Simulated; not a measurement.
**Kick test of a cell of Hf3TiO8**

The structure comes from a generated guess, relaxed at this level; another structure or a mixture of phases may lie lower.

These are results of an electronic-structure code, DFT PBE, scalar-relativistic, plane waves, PAW, not measurements. Plane waves to 420 eV, a k mesh through Γ of 6×6×4 on the computed 12-atom cell and Gaussian smearing (0.02 eV); no spin polarisation.

The cell below (12 atoms, space group Cmmm (No. 65)) is relaxed within its symmetry.

```cif
data_structure
_symmetry_space_group_name_H-M 'P 1'
_symmetry_Int_Tables_number 1
_cell_length_a 4.8190
_cell_length_b 4.8190
_cell_length_c 6.3504
_cell_angle_alpha 90.000
_cell_angle_beta 90.000
_cell_angle_gamma 90.096
_cell_volume 147.47
loop_
_atom_site_label
_atom_site_type_symbol
_atom_site_fract_x
_atom_site_fract_y
_atom_site_fract_z
_atom_site_occupancy
Hf1 Hf 0.00000 0.00000 0.00000 1
Hf2 Hf 0.50000 0.50000 0.25455 1
Hf3 Hf 0.50000 0.50000 0.74545 1
Ti1 Ti 0.00000 0.00000 0.50000 1
O1 O 0.80941 0.19059 0.26186 1
O2 O 0.80941 0.19059 0.73814 1
O3 O 0.69455 0.69455 0.00000 1
O4 O 0.70429 0.70429 0.50000 1
O5 O 0.30545 0.30545 0.00000 1
O6 O 0.29571 0.29571 0.50000 1
O7 O 0.19059 0.80941 0.26186 1
O8 O 0.19059 0.80941 0.73814 1
```

For the test it was strained at random (σ = 1.5 % a component), the atoms were moved at random (σ = 0.15 Å), and all was relaxed again on a coarse 4×4×2 mesh (in the run’s order of axes) with 0.10 eV smearing, with no symmetry imposed.

Spin–orbit coupling, which can matter for Hf, is left out.

Task: Is the structure stable against such a distortion?

Result: It returns, within 1 meV/atom of the unmoved cell on that mesh and with the same symmetry when read at 0.1 Å. No instability shows in this cell; modes of other wave vectors, which need another repeat, aren't tested.

Wall-clock times with 12 atoms in the input, where recorded: PBE single point, 7.4 s; PBE cell relaxation (2 runs), 73 s to 2.1 min each. They ran on 4 threads of Intel Xeon at 2.5 GHz (Skylake/Cascade Lake). Launch command: `dft run input.yaml --threads 4 --pin off --max-ram 8192MiB --backend cpu --events-out ev --progress --plain --runs-dir out`. The times give a sense of scale, and aren't a controlled comparison. The hosts were shared with other jobs. The program was a development build.
